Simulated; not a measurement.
# What a trial cell of Hf₃Cd relaxes into

The calculation used DFT PBE, scalar-relativistic, plane waves, PAW. Cutoff 420 eV, Γ-centred k mesh, Gaussian smearing, no spin polarisation in the final step.

Hf₃Cd was placed on the A15 structure type (Pm-3n, No. 223), with Cd in place of Si, Hf in place of Cr, at a guessed volume.

```
CELL_PARAMETERS angstrom
5.55168 0.00000 0.00000
0.00000 5.55168 0.00000
0.00000 0.00000 5.55168
ATOMIC_POSITIONS crystal
Hf 0.00000 0.50000 0.25000
Hf 0.00000 0.50000 0.75000
Hf 0.25000 0.00000 0.50000
Hf 0.75000 0.00000 0.50000
Hf 0.50000 0.75000 0.00000
Hf 0.50000 0.25000 0.00000
Cd 0.00000 0.00000 0.00000
Cd 0.50000 0.50000 0.50000
```

Cell and atoms relax at zero pressure; the relaxation can't lower the symmetry of the start.

Formation energies are uncorrected and refer to the elements' standard structures at the same level.

(1) Describe the relaxed structure.

(2) What are its volume, energy, density and gap?

Answers

(1) It keeps Pm-3n (No. 223). The result has the A15 structure. Conventional cell: a = 5.571 Å. Hf is coordinated by 2 Hf at 2.79 Å, 4 Cd at 3.11 Å and 8 Hf at 3.41 Å; around Cd lie 12 Hf at 3.11 Å.

```cif
data_structure
_symmetry_space_group_name_H-M 'Pm-3n'
_symmetry_Int_Tables_number 223
_cell_length_a 5.5711
_cell_length_b 5.5711
_cell_length_c 5.5711
_cell_angle_alpha 90.000
_cell_angle_beta 90.000
_cell_angle_gamma 90.000
_cell_volume 172.91
loop_
_atom_site_label
_atom_site_type_symbol
_atom_site_symmetry_multiplicity
_atom_site_Wyckoff_symbol
_atom_site_fract_x
_atom_site_fract_y
_atom_site_fract_z
_atom_site_occupancy
Hf1 Hf 6 c 0.00000 0.50000 0.25000 1
Cd1 Cd 2 a 0.00000 0.00000 0.00000 1
```

(2) The volume per atom is 21.61 Å³. The density is 12.44 g/cm³, the energy over the elements is 0.03 eV/atom and the gap on the 8×8×8 mesh is 0 eV (a metal).

The final run used a 8×8×8 mesh on its 8-atom cell and 0.10 eV smearing. For metals, differences of a few meV/atom aren't resolved. Spin–orbit coupling is left out. Symmetry constrained the relaxation, so the result can be a saddle point.

Cost: 2 runs of about 4.9 core-minutes in all, on Arm Neoverse V1 (shared hosts).